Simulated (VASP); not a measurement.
# VASP 6.6.1, r²SCAN single-point calculation, AlAs (strained zincblende)

INCAR

```
NBANDS = 11
SIGMA = 0.01
ISIF = 2
NELM = 120
LASPH = .TRUE.
LCHARG = .FALSE.
ISMEAR = 0
LWAVE = .FALSE.
NSW = 0
EDIFF = 1E-7
ENCUT = 520
METAGGA = R2SCAN
ALGO = Normal
IBRION = -1
LREAL = .FALSE.
PREC = Accurate
```

KPOINTS

```
KPOINTS created by Atomic Simulation Environment
0
Gamma
8 8 8
0 0 0
```

KPOINTS_OPT

```
special points
7
Reciprocal
0.0000000000 0.0000000000 0.0000000000 1
-0.5000000000 -0.5000000000 0.0000000000 1
-0.3750000000 -0.3750000000 0.2500000000 1
-0.3750000000 0.0000000000 0.3750000000 1
0.0000000000 0.0000000000 0.5000000000 1
-0.5000000000 -0.2500000000 0.2500000000 1
0.0000000000 0.5000000000 0.5000000000 1
```

POSCAR

```
Al As
 1.0000000000000000
     0.0000000000000000    2.8389246376999999    2.8957031303999998
     2.8389246376999999    0.0000000000000000    2.8957031303999998
     2.8389246376999999    2.8389246376999999    0.0000000000000000
 Al  As
   1   1
Cartesian
  0.0000000000000000  0.0000000000000000  0.0000000000000000
  1.4194623188499997  1.4194623188499997  1.4478515651999997
```

VASP ran with the recommended PBE PAW datasets (8 valence electrons in the cell).

Command

```
mpirun -np 1 vasp_std
```

OSZICAR

```
N       E                     dE             d eps       ncg     rms          rms(c)
DAV:   1     0.102237173047E+01    0.10224E+01   -0.30530E+03  1298   0.560E+02
DAV:   2    -0.228939181456E+02   -0.23916E+02   -0.22930E+02  1625   0.914E+01
DAV:   3    -0.239328868672E+02   -0.10390E+01   -0.10372E+01  1619   0.192E+01
DAV:   4    -0.239409504052E+02   -0.80635E-02   -0.80630E-02  1528   0.201E+00
DAV:   5    -0.239411138110E+02   -0.16341E-03   -0.16340E-03  1615   0.280E-01    0.426E+00
DAV:   6    -0.226781502997E+02    0.12630E+01   -0.64079E-01  1438   0.351E+00    0.246E+00
DAV:   7    -0.226822341392E+02   -0.40838E-02   -0.17781E-01  1439   0.194E+00    0.103E+00
DAV:   8    -0.226885381164E+02   -0.63040E-02   -0.11725E-02  1622   0.674E-01    0.183E-01
DAV:   9    -0.226884355008E+02    0.10262E-03   -0.12190E-03  1519   0.154E-01    0.127E-01
DAV:  10    -0.226884799084E+02   -0.44408E-04   -0.12869E-04  1520   0.855E-02    0.394E-02
DAV:  11    -0.226884769656E+02    0.29428E-05   -0.91919E-06  1480   0.148E-02    0.199E-02
DAV:  12    -0.226884783164E+02   -0.13508E-05   -0.52546E-06  1505   0.932E-03    0.366E-03
DAV:  13    -0.226884784181E+02   -0.10170E-06   -0.87496E-07  1423   0.389E-03    0.766E-04
DAV:  14    -0.226884783331E+02    0.84997E-07   -0.28710E-08   799   0.106E-03
   1 F= -.22688478E+02 E0= -.22688478E+02  d E =-.250462E-19
       N       E                     dE             ncg
DAV:   1     0.974264152323E+03   -0.14905E+04      154
DAV:   2     0.822653619105E+03   -0.15161E+03      210
DAV:   3     0.817259241869E+03   -0.53944E+01      217
DAV:   4     0.817218688995E+03   -0.40553E-01      200
DAV:   5     0.817217934723E+03   -0.75427E-03      194
DAV:   6     0.817217906528E+03   -0.28195E-04      189
DAV:   7     0.817217905344E+03   -0.11841E-05      196
DAV:   8     0.817217905294E+03   -0.50206E-07      179
```

From OUTCAR

```
k-points           NKPTS =     59   k-points in BZ     NKDIM =     59   number of bands    NBANDS=     11

   NELECT =       8.0000    total number of electrons

   dimension x,y,z NGX =    30 NGY =   30 NGZ =   30
   dimension x,y,z NGXF=    60 NGYF=   60 NGZF=   60

  energy-cutoff  :      520.00
  volume of cell :       46.68
      direct lattice vectors                 reciprocal lattice vectors
     0.000000000  2.838924638  2.895703130    -0.176123027  0.176123027  0.172669634
     2.838924638  0.000000000  2.895703130     0.176123027 -0.176123027  0.172669634
     2.838924638  2.838924638  0.000000000     0.176123027  0.176123027 -0.172669634

 k-points in reciprocal lattice and weights: KPOINTS created by Atomic Simulation Env
   0.00000000  0.00000000  0.00000000       0.002
   0.12500000  0.00000000  0.00000000       0.016
   0.25000000  0.00000000  0.00000000       0.016
   0.37500000 -0.00000000  0.00000000       0.016
   0.50000000  0.00000000  0.00000000       0.008
   0.12500000  0.12500000  0.00000000       0.004
   0.25000000  0.12500000  0.00000000       0.016
   0.37500000  0.12500000  0.00000000       0.016
   ...

 E-fermi :   3.5178

 k-point     1 :       0.0000    0.0000    0.0000
  band No.  band energies     occupation
      1      -8.7321      2.00000
      2       3.3553      2.00000
      3       3.4592      2.00000
      4       3.4592      2.00000
      5       5.8814      0.00000
      6       8.0701      0.00000
      7       8.0701      0.00000
      8       8.1061      0.00000
      9      12.6980      0.00000
     10      12.9956      0.00000
     11      13.0722      0.00000

 k-point     2 :       0.1250    0.0000    0.0000
  band No.  band energies     occupation
      1      -8.5777      2.00000
      2       2.0403      2.00000
      3       3.2222      2.00000
      4       3.3088      2.00000
      5       6.5963      0.00000
      6       8.3548      0.00000
      7       8.3607      0.00000
      8       8.5199      0.00000
      9      12.1713      0.00000
     10      12.4547      0.00000
     11      13.7119      0.00000

 k-point     3 :       0.2500    0.0000    0.0000
  band No.  band energies     occupation
      1      -8.1505      2.00000
      2       0.0635      2.00000
      3       2.8843      2.00000
      4       3.0080      2.00000
      5       6.4247      0.00000
      6       8.6882      0.00000
      7       8.7568      0.00000
      8      10.3080      0.00000
      9      12.1855      0.00000
     10      12.2710      0.00000
     11      13.5089      0.00000

 k-point     4 :       0.3750   -0.0000    0.0000
  band No.  band energies     occupation
      1      -7.6023      2.00000
      2      -1.5042      2.00000
      3       2.6113      2.00000
      4       2.7653      2.00000
      5       6.0779      0.00000
      6       8.5548      0.00000
      7       8.6911      0.00000
      8      11.6790      0.00000
      9      13.5204      0.00000
     10      13.5487      0.00000
     11      13.8573      0.00000

 k-point     5 :       0.5000    0.0000    0.0000
  band No.  band energies     occupation
      1      -7.3126      2.00000
      2      -2.1438      2.00000
      3       2.5114      2.00000
      4       2.6768      2.00000
      5       5.9462      0.00000
      6       8.4362      0.00000
      7       8.5836      0.00000
      8      11.7591      0.00000
      9      15.1997      0.00000
     10      15.5599      0.00000
     11      15.7853      0.00000

 k-point     6 :       0.1250    0.1250    0.0000
  band No.  band energies     occupation
      1      -8.5306      2.00000
      2       2.0360      2.00000
      3       2.9817      2.00000
      4       2.9817      2.00000
      5       7.2333      0.00000
      6       7.5004      0.00000
      7       8.8823      0.00000
      8       8.8823      0.00000
      9      11.0984      0.00000
     10      13.3509      0.00000
     11      14.0386      0.00000

 k-point     7 :       0.2500    0.1250    0.0000
  band No.  band energies     occupation
      1      -8.1960      2.00000
      2       0.5590      2.00000
      3       2.5874      2.00000
      4       2.6092      2.00000
      5       7.1958      0.00000
      6       7.9574      0.00000
      7       9.4343      0.00000
      8       9.5388      0.00000
      9      11.3456      0.00000
     10      13.3501      0.00000
     11      14.7971      0.00000

 k-point     8 :       0.3750    0.1250    0.0000
  band No.  band energies     occupation
      1      -7.6754      2.00000
      2      -1.0161      2.00000
      3       2.0725      2.00000
      4       2.3963      2.00000
      5       6.9161      0.00000
      6       8.2832      0.00000
      7       9.5620      0.00000
      8      10.1828      0.00000
      9      13.0895      0.00000
     10      14.2783      0.00000
     11      14.4898      0.00000

 k-point     9 :       0.5000    0.1250    0.0000
  band No.  band energies     occupation
      1      -7.2567      2.00000
      2      -1.9587      2.00000
      3       1.6752      2.00000
      4       2.4128      2.00000
      5       6.7846      0.00000
      6       8.2079      0.00000
      7       9.2304      0.00000
      8      11.8349      0.00000
      9      13.5386      0.00000
     10      15.4162      0.00000
     11      15.6300      0.00000

 k-point    10 :      -0.3750    0.1250    0.0000
  band No.  band energies     occupation
      1      -7.3483      2.00000
      2      -1.7572      2.00000
      3       1.5361      2.00000
      4       2.6448      2.00000
      5       6.8781      0.00000
      6       8.3933      0.00000
      7       9.0248      0.00000
      8      11.8073      0.00000
      9      13.0677      0.00000
     10      13.9207      0.00000
     11      15.6752      0.00000

 k-point    11 :      -0.2500    0.1250    0.0000
  band No.  band energies     occupation
      1      -7.8446      2.00000
      2      -0.5442      2.00000
      3       1.7220      2.00000
      4       3.0071      2.00000
      5       7.1588      0.00000
      6       8.7007      0.00000
      7       8.8917      0.00000
      8      10.2678      0.00000
      9      11.5566      0.00000
     10      13.8690      0.00000
     11      14.9266      0.00000

 k-point    12 :      -0.1250    0.1250    0.0000
  band No.  band energies     occupation
      1      -8.3265      2.00000
      2       1.0078      2.00000
      3       2.3324      2.00000
      4       3.3136      2.00000
      5       7.2636      0.00000
      6       8.1923      0.00000
      7       8.4883      0.00000
      8       9.5797      0.00000
      9      11.4870      0.00000
     10      12.7398      0.00000
     11      14.7023      0.00000

 k-point    13 :       0.2500    0.2500    0.0000
  band No.  band energies     occupation
      1      -7.9671      2.00000
      2       0.1664      2.00000
      3       2.1584      2.00000
      4       2.1584      2.00000
      5       6.4656      0.00000
      6       7.6054      0.00000
      7      10.6726      0.00000
      8      10.6726      0.00000
      9      11.2148      0.00000
     10      14.1859      0.00000
     11      16.2716      0.00000

 k-point    14 :       0.3750    0.2500    0.0000
  band No.  band energies     occupation
      1      -7.5322      2.00000
      2      -0.8496      2.00000
      3       1.5103      2.00000
      4       1.8936      2.00000
      5       6.4014      0.00000
      6       7.6684      0.00000
      7      10.4629      0.00000
      8      11.1879      0.00000
      9      13.5069      0.00000
     10      15.0431      0.00000
     11      16.4314      0.00000

 k-point    15 :       0.5000    0.2500    0.0000
  band No.  band energies     occupation
      1      -7.0997      2.00000
      2      -1.6473      2.00000
      3       0.6955      2.00000
      4       1.8981      2.00000
      5       6.4663      0.00000
      6       9.1057      0.00000
      7      10.2324      0.00000
      8      10.8686      0.00000
      9      14.2715      0.00000
     10      15.4669      0.00000
     11      16.9082      0.00000

 k-point    16 :      -0.3750    0.2500    0.0000
  band No.  band energies     occupation
      1      -7.0243      2.00000
      2      -1.7232      2.00000
      3       0.2531      2.00000
      4       2.1677      2.00000
      5       6.7815      0.00000
      6       9.6841      0.00000
      7      10.4097      0.00000
      8      11.4691      0.00000
      9      12.6033      0.00000
     10      13.0345      0.00000
     11      16.5914      0.00000

 ...

  Total       -0.3121856     -0.3121856     -0.6841843      0.0000000     -0.0000000      0.0000000
  in kB      -10.7159736    -10.7159736    -23.4850727      0.0000000     -0.0000000      0.0000000
  external PRESSURE =     -14.9723400 kB  Pullay stress =       0.0000000 kB

 POSITION                                       TOTAL-FORCE (eV/Angst)
 -----------------------------------------------------------------------------------
      0.00000      0.00000      0.00000        -0.000000     -0.000000      0.000000
      1.41946      1.41946      1.44785         0.000000      0.000000     -0.000000
 -----------------------------------------------------------------------------------
    total drift:                               -0.000002     -0.000002     -0.000003

  FREE ENERGIE OF THE ION-ELECTRON SYSTEM (eV)
  ---------------------------------------------------
  free  energy   TOTEN  =       -22.6884783331 eV

  energy  without entropy=      -22.6884783331  energy(sigma->0) =      -22.68847833
```

```yaml
gap_between_bands_v_and_c: 1.77 eV
least_direct_gap: 2.42 eV
pressure: -1.5 GPa
```

Band v is the last that the valence electrons fill when counted band by band, and c is the next.

The run took about 91 s on one core of a shared host (Intel Xeon Platinum 8488C) and held 0.19 GiB at most.
